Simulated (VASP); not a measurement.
Set up this calculation in VASP 6.6.1, as the native input.

```yaml
Task: single point
Functional: PBE
Dispersion: D3
Potentials_or_basis: VASP PAW PBE potentials, release 64 (S, H)
Cutoff: 400 eV
k_mesh: 1 × 1 × 1
Occupations: gaussian, width 0.01 eV
Spin: no spin polarisation
Further_INCAR_settings: ALGO = Normal; EDIFF = 1e-06; NBANDS = 11; ISYM = 0
```

The structure of SH2 lies in POSCAR:

```
H2S                                     
1.0
   12.3255669104      0.0000000000      0.0000000000
    0.0000000000     12.8255669104      0.0000000000
    0.0000000000      0.0000000000     13.3255669104
  S               H             
     1     2
Selective dynamics
Direct
     0.5240426748000004    0.5082814983000006    0.4599902109999974   F   F   F
     0.5102518241523043    0.4295442893792950    0.5260118629908058   T   T   T
     0.4639902196553888    0.5735585309224360    0.5168398112876869   T   T   T
```

These files were run (other wordings do the same):

INCAR

```
SYSTEM = H2S
PREC = Accurate
ENCUT = 400
EDIFF = 1E-6
ISMEAR = 0
SIGMA = 0.01
LREAL = .FALSE.
LASPH = .TRUE.
NELM = 100
ALGO = Normal
ISIF = 2
LWAVE = .FALSE.
LCHARG = .FALSE.
GGA = PE
IVDW = 11
NBANDS = 11
ISYM = 0
```

KPOINTS

```
regular mesh
0
G
  1 1 1
  0 0 0
```

Potentials or basis: VASP PAW PBE potentials, release 64 (S, H).

The run is started by

```console
$ cat potpaw_PBE.64/S/POTCAR potpaw_PBE.64/H/POTCAR > POTCAR
$ mpirun -np 4 vasp_gam > vasp.out
```

Results of the run:

* Largest force: 0.012 eV/Å
* Gap between the frontier levels: 5.37 eV
* Dispersion energy per atom: 0.000 eV

Wall time 53 s on 4 MPI ranks on Intel(R) Xeon(R) Platinum 8375C CPU @ 2.90GHz (Ice Lake), with other jobs on the host, peak memory 0.39 GiB a rank.
